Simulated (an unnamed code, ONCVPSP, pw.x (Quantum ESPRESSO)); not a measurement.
**From atom to crystal: ONCV potential for molybdenum**

- Element: molybdenum (Mo)
- Generator: ONCVPSP 4.0.1.1 (patched build)
- Type: optimised norm-conserving Vanderbilt (ONCV)
- Functional: LDA (Perdew-Wang 92)
- Relativity: scalar-relativistic
- Frozen core: [Ar] 3d10
- Valence charge: 14
- Reference configuration: 4s2 4p6 4d5 5s1
- Partial waves: 4s+5s: rc 2.10 bohr, ncon 4, nbas 7, qcut 4.6 1/bohr, 2 projectors; 4p: rc 1.15 bohr, ncon 4, nbas 8, qcut 8.7 1/bohr, 2 projectors, debl 3.9 Ha; 4d: rc 2.35 bohr, ncon 4, nbas 9, qcut 5.2 1/bohr, 1 projector; f scattering state at 0.14 Ha: rc 1.90 bohr, ncon 4, nbas 8, qcut 5.2 1/bohr, 2 projectors, debl 3 Ha
- Local potential: polynomial inside 0.90 bohr (lpopt 3, dvloc0 6 Ha)
- Core correction: polynomial model core, fcfact 0.65

Crystal test: sc Mo in pw.x 7.5, no spin, 13³ k-points, Fermi–Dirac smearing 0.01 Ry, cutoffs 95/380 Ry. The reference is all-electron LAPW (unnamed code) with the same functional, mesh and smearing; V0 and B0 come from Birch–Murnaghan fits to the pressures at five volumes. Errors are pseudo minus all-electron; Δ is the rms difference of the E(V) curves that follow from these fits, minima aligned, over ±6 % about the mean V0. Mesh and smearing are coarse, so the numbers serve the comparison and aren't converged zero-temperature values; the lattice is a test structure that the element need not adopt.

All-electron: a0 = 2.555 Å (V0 = 16.69 Å³/atom), B0 = 220.1 GPa.

How far does the potential miss the all-electron equation of state?

mean pressure error (GPa): +0.96; a0 (Å): 2.559; a0 error (%): +0.15; B0 error (%): -0.7; Δ (meV/atom): 3.5.

```tsv
V (Å³/atom)	P all-electron (GPa)	P pseudo (GPa)
15.978	10.46	11.54
16.399	3.97	4.99
16.819	-1.72	-0.77
17.239	-6.71	-5.81
17.660	-11.07	-10.23
```

At the middle volume, how do free energy and pressure move when the wave cutoff is lowered (ecutrho kept at four times it)?

```csv
cutoff (Ry),shift of F (meV/atom),shift of P (GPa)
43,+2162.1,-49.48
57,+451.3,-22.71
76,+11.7,-1.25
```

The run at the middle volume (84 k-points, 8 iterations) took about 33 s on one core of a shared host (Neoverse-N1, 64 threads, 124 GiB, load 60).
